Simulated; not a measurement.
Theory: DFT PBE, scalar-relativistic, plane waves, PAW. All cells share a 420 eV cutoff and Γ-centred k meshes spaced at most about 0.3 Å⁻¹ (about 0.25 or finer for metals, 2π included). No spin polarisation.

Temperature and zero-point effects are left out.

Two relaxed structures of Bi₂Te₅:

A.

```yaml
crystal:
  lattice:
    - [2.32753, 1.34380, 12.78455]
    - [-2.32753, 1.34380, 12.78455]
    - [0.00000, -2.68760, 12.78455]
  atoms:
    - { symbol: Bi, position: [0.42759, 0.42759, 0.42759] }
    - { symbol: Bi, position: [0.57241, 0.57241, 0.57241] }
    - { symbol: Te, position: [0.00000, 0.00000, 0.00000] }
    - { symbol: Te, position: [0.71171, 0.71171, 0.71171] }
    - { symbol: Te, position: [0.13630, 0.13630, 0.13630] }
    - { symbol: Te, position: [0.86370, 0.86370, 0.86370] }
    - { symbol: Te, position: [0.28829, 0.28829, 0.28829] }
```

B.

```yaml
crystal:
  lattice:
    - [2.33444, 1.34779, 12.66089]
    - [-2.33444, 1.34779, 12.66089]
    - [0.00000, -2.69557, 12.66089]
  atoms:
    - { symbol: Bi, position: [0.28367, 0.28367, 0.28367] }
    - { symbol: Bi, position: [0.71633, 0.71633, 0.71633] }
    - { symbol: Te, position: [0.57334, 0.57334, 0.57334] }
    - { symbol: Te, position: [0.42666, 0.42666, 0.42666] }
    - { symbol: Te, position: [0.00000, 0.00000, 0.00000] }
    - { symbol: Te, position: [0.14766, 0.14766, 0.14766] }
    - { symbol: Te, position: [0.85234, 0.85234, 0.85234] }
```

Task: Which arrangement of the elements on these sites is preferred, and by what margin?

Result: They are level within the accuracy (2 meV/atom apart, with B the lower in these runs). The two share one framework of sites and differ in which element sits where. A has space group R-3m (No. 166), 34.3 Å³/atom and no gap on its mesh; B has space group R-3m (No. 166), 34.1 Å³/atom and no gap. Counting Te atoms around Bi (those within 1.25 times the shortest such distance or 1.15 times the sum of covalent radii), A and B both have Bi 6. In A, Bi is surrounded by 6 Te at 3.13–3.28 Å; Te on a site of symmetry -3m is surrounded by 6 Te at 3.19 Å; Te on a site of symmetry 3m has 3 Te at 3.19 Å and 3 Bi at 3.28 Å; 1 more site not described. In B, Bi has 6 Te at 3.16–3.29 Å; Te on a site of symmetry 3m is surrounded by 3 Bi at 3.16 Å and 3 Te at 3.39 Å; around Te on a site of symmetry -3m lie 6 Bi at 3.29 Å; 1 more site not described. Both come from invented guesses.

The k mesh leaves some 4 meV/atom of noise in the energy of each metallic cell. No dispersion correction is applied, so the spacing and binding between layers, chains or molecules are poorly described (R-3m at 34.3 Å³/atom), and this can change margins and order among such cells. These runs have no spin–orbit coupling, which can matter for Bi and Te.
